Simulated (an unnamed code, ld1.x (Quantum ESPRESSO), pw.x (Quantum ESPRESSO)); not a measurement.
# C (Z = 6): does the RRKJ potential hold in the solid?

ld1.x (Quantum ESPRESSO) 7.5 input, shortened:

```
&input
   title='C', zed=6., rel=1, dft='PBESOL', iswitch=3,
   config='[He] 2s2 2p2 3d-2'
 /
 &inputp
   pseudotype=2, tm=.false., rho0=0.01, lloc=0,
   nlcc=.true., new_core_ps=.true., rcore=0.60
 /
3
2P  2  1   2.00   0.00  2.70  2.70  0.0
3D  3  2  -2.00   0.40  2.65  2.65  0.0
2S  1  0   2.00   0.00  1.15  1.15  0.0
 &test
   configts(1)='2s2 2p2'
 /
```

Atomic tests: cutoffs needed: 35 Ry and 90 Ry (the cutoffs (Ry, on a coarse ladder) from which the occupation-weighted sum of valence levels, in a spherical-Bessel basis at the reference potential, stays within 10 and 1 mRy of its value at 400 Ry); ghost test: no extra level below or beside the all-electron valence levels (p, d, s, f tested) (spherical-Bessel basis up to 400 Ry, 20 bohr box); configuration tests: 1 of 7 tests not solved or not reliable.

Crystal test: fcc C in pw.x 7.5, no spin, 18³ k-points, Fermi–Dirac smearing 0.01 Ry, cutoffs 110/440 Ry. The reference is all-electron LAPW (unnamed code) with the same functional, mesh and smearing; V0 and B0 come from Birch–Murnaghan fits to the pressures at five volumes. Errors are pseudo minus all-electron; Δ is the rms difference of the E(V) curves that follow from these fits, minima aligned, over ±6 % about the mean V0. Mesh and smearing are coarse, so the numbers serve the comparison and aren't converged zero-temperature values; the lattice is a test structure that the element need not adopt.

```json
{"V (Å³/atom)": "6.796", "P all-electron (GPa)": "5.38", "P pseudo (GPa)": "7.78"}
{"V (Å³/atom)": "6.975", "P all-electron (GPa)": "0.61", "P pseudo (GPa)": "3.42"}
{"V (Å³/atom)": "7.154", "P all-electron (GPa)": "-3.62", "P pseudo (GPa)": "-0.55"}
{"V (Å³/atom)": "7.333", "P all-electron (GPa)": "-7.38", "P pseudo (GPa)": "-4.14"}
{"V (Å³/atom)": "7.512", "P all-electron (GPa)": "-10.73", "P pseudo (GPa)": "-7.40"}
```

All-electron: a0 = 3.037 Å (V0 = 7.00 Å³/atom), B0 = 172.8 GPa.

Pseudopotential: mean pressure error (GPa): +2.97; a0 (Å): 3.055; a0 error (%): +0.61; B0 error (%): -11.8; Δ (meV/atom): 4.5. The largest radius (2.70 bohr) exceeds half the bond length (2.04 bohr), so the spheres overlap, which is one possible source of error among others. This is a poor potential for the solid. Atomic configuration tests: 1 of 7 tests not solved or not reliable.

Task: At the middle volume, how do free energy and pressure move when the wave cutoff is lowered (ecutrho kept at four times it)?

Result:

```tsv
cutoff (Ry)	shift of F (meV/atom)	shift of P (GPa)
50	+42.3	+0.71
66	+32.8	-1.43
88	+7.6	-1.03
```

The run at the middle volume (195 k-points, 6 iterations) took about 14 s on one core of a shared host (Neoverse-V2, 96 threads, 742 GiB, load 46).
